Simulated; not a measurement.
Formation energy of zincblende-structured YC

The computed numbers are results of PBE, scalar-relativistic (no spin polarisation) in a plane-wave PAW code at 420 eV, 12×12×12 k-mesh, Gaussian smearing of 0.05 eV. The datasets are the program's generated set soft_2.

This is a trial structure made by placing the elements on a prototype's sites, so it needn't be the stable form.

It takes space group F-43m (No. 216, cubic). The conventional cell has a = 5.449 Å, b = 5.449 Å, c = 5.449 Å, α = 90.00°, β = 90.00°, γ = 90.00°. Y (site symmetry -43m) is surrounded by 4 C at 2.36 Å. Around C (site symmetry -43m) lie 4 Y at 2.36 Å. (Neighbours are counted to 15 % beyond the shortest distance.)

The elements were computed in their standard states with the same datasets, cutoff and functional. Total energies depend on the potentials used, so only differences within one code and one set of settings carry meaning.

Energy of the relaxed cell (2 atoms, smearing extrapolated to zero): -4098.672 eV. Elements, in eV/atom: Y -3848.670, C -250.944.

Problem. What is the formation energy?

Solution. [-4098.672 − (1 × -3848.670 + 1 × -250.944)] / 2 = 0.47 eV/atom, or 45 kJ per mole of atoms.

The value is for 0 K, without zero-point energy. A positive value means that this structure is unstable even against the elements at this level.

The calculation's cell holds 15 valence electrons, an odd number. Without magnetic order each band takes two, so one stays part-filled and the crystal must be a metal. (Only strong correlation, outside this picture, could make a Mott insulator of it.)

Spin polarisation wasn't tried.

Run time: the PBE single point behind this (2 atoms in its input) needed 14 s of wall time on 2 threads of Arm Neoverse V2, with a peak memory of 0.35 GiB. Launch command: `dft run input.yaml --threads 2 --pin off --max-ram 2662MiB --backend cpu --events-out ev --progress --plain --runs-dir out`. The host was shared with other jobs. The program was a development build.
